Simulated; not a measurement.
Computed with DFT PBE, scalar-relativistic, plane waves, PAW. All cells share a 420 eV cutoff and Γ-centred k meshes spaced at most about 0.3 Å⁻¹ (about 0.25 or finer for metals, 2π included). No spin polarisation in the final relaxations.

These are static total energies at zero pressure. All come from trial cells, and lower structures may exist.

Problem. These unrelaxed guesses for Zn₃SO₂ are each relaxed within their symmetry. Order them by the energy at which they end, lowest first.
A.

```
CELL_PARAMETERS angstrom
3.43143 0.00000 0.00000
-1.71571 2.97170 0.00000
0.00000 0.00000 8.40525
ATOMIC_POSITIONS crystal
Zn 0.00000 0.00000 0.00000
Zn 0.33333 0.66667 0.66667
Zn 0.66667 0.33333 0.33333
S 0.33333 0.66667 0.91667
O 0.66667 0.33333 0.58333
O 0.00000 0.00000 0.25000
```

B.

```
CELL_PARAMETERS angstrom
3.43143 0.00000 0.00000
-1.71571 2.97170 0.00000
0.00000 0.00000 8.40525
ATOMIC_POSITIONS crystal
Zn 0.66667 0.33333 0.33333
Zn 0.33333 0.66667 0.66667
Zn 0.00000 0.00000 0.00000
S 0.00000 0.00000 0.50000
O 0.66667 0.33333 0.83333
O 0.33333 0.66667 0.16667
```

Solution. A (ends in P3m1, 0 meV/atom), B (ends in P-3m1, 214 meV/atom).

Cells relaxed within their symmetry can be saddle points. Some candidate types were left out of the draw beforehand, so a known form may be missing.

Of two of the runs behind this (PBE cell relaxation; inputs of 6 atoms), the shorter needed 96 s of wall time and the longer 1.9 min, on one thread of Arm Neoverse V2. Launch command: `dft run input.yaml --threads 1 --pin off --max-ram 2560MiB --backend cpu --events-out ev --progress --plain --runs-dir out`. The hosts were shared with other jobs. The program was a development build.
